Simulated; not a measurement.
Theory: DFT PBE, scalar-relativistic, plane waves, PAW. Cutoff 420 eV, Γ-centred meshes of about 0.25 Å⁻¹ or finer for metals and 0.3 Å⁻¹ for insulators (2π included), Gaussian smearing. No spin polarisation.

Relaxed forms of SnBrCl3:

Cell 1.

Space group Imm2 (No. 44). a = 3.849 Å, b = 7.873 Å, c = 12.430 Å, α = 90.00°, β = 90.00°, γ = 90.00°
| atom | site | symmetry | x | y | z |
| --- | --- | --- | --- | --- | --- |
| Sn | 2a | mm2 | 0.5000 | 0.5000 | 0.5008 |
| Br | 2a | mm2 | 0.5000 | 0.5000 | 0.7011 |
| Cl | 2a | mm2 | 0.5000 | 0.5000 | 0.3125 |
| Cl | 4d | m.. | 0.5000 | 0.2250 | 0.9988 |

Cell 2.

Space group Pmn2_1 (No. 31). a = 9.137 Å, b = 7.045 Å, c = 7.358 Å, α = 90.00°, β = 90.00°, γ = 90.00°
| atom | site | symmetry | x | y | z |
| --- | --- | --- | --- | --- | --- |
| Sn | 2a | m.. | 0.5000 | 0.1572 | 0.5055 |
| Br | 2a | m.. | 0.5000 | 0.2393 | 0.8305 |
| Cl | 2a | m.. | 0.5000 | 0.8306 | 0.4607 |
| Cl | 4b | 1 | 0.7061 | 0.2817 | 0.3632 |

Cell 3.

Space group Amm2 (No. 38). a = 3.871 Å, b = 8.590 Å, c = 10.579 Å, α = 90.00°, β = 90.00°, γ = 90.00°
```
atom  site  symmetry       x       y       z
  Sn    2b       mm2  0.5000  0.5000  0.6951
  Br    2a       mm2  0.0000  0.5000  0.8774
  Cl    4e       m.. 0.5000  0.7257  0.1893
  Cl    2a       mm2  0.0000  0.5000  0.5301
```

Problem. Order them by Kohn–Sham gap, widest first, and say which is lowest in energy.

Solution. Gaps on the mesh: 3.18 eV for cell 2, 1.86 eV for cell 3, 1.47 eV for cell 1. Lowest in energy is cell 2; cell 3 lies 77 meV/atom higher and cell 1 lies 83 meV/atom higher. The lowest form also has the widest gap. Counting Br or Cl atoms around Sn (for each partner element, those within 1.25 times its shortest distance or 1.15 times the sum of covalent radii, where it is the nearest in units of that sum or under 1.3): cell 1 (Imm2, 37.7 Å³/atom) has Sn 6; cell 2 (Pmn2_1, 47.4 Å³/atom) has Sn 4; cell 3 (Amm2, 35.2 Å³/atom) has Sn 6.

Gaps are read on each cell's k mesh and can be smaller between its points; Kohn–Sham gaps at this level usually fall short of measured ones. No dispersion correction is applied, so the spacing and binding between layers, chains or molecules are poorly described (Imm2, Pmn2_1, Amm2), and this can change margins and order among such cells. With atoms moved at random, cell 2 came back, yet its phonons dip to 10i cm⁻¹, so its stability is open. Other cells relaxed within their symmetry can be saddle points. Some candidate types were left out of the draw beforehand, so a known form may be missing.

Wall times, where recorded: PBE cell relaxation (3 runs, 5 to 10 atoms), 2.8 to 27 min each on one thread; PBE phonon run, 22 min on 3 threads. They ran on Intel Xeon at 2.5 GHz (Skylake/Cascade Lake). Launch command of the longest: `dft run input.yaml --threads 1 --pin off --max-ram 2560MiB --backend cpu --events-out ev --progress --plain --runs-dir out`. Each time covers all that its run computed. The hosts were shared, so the times are rough. The program was a development build.
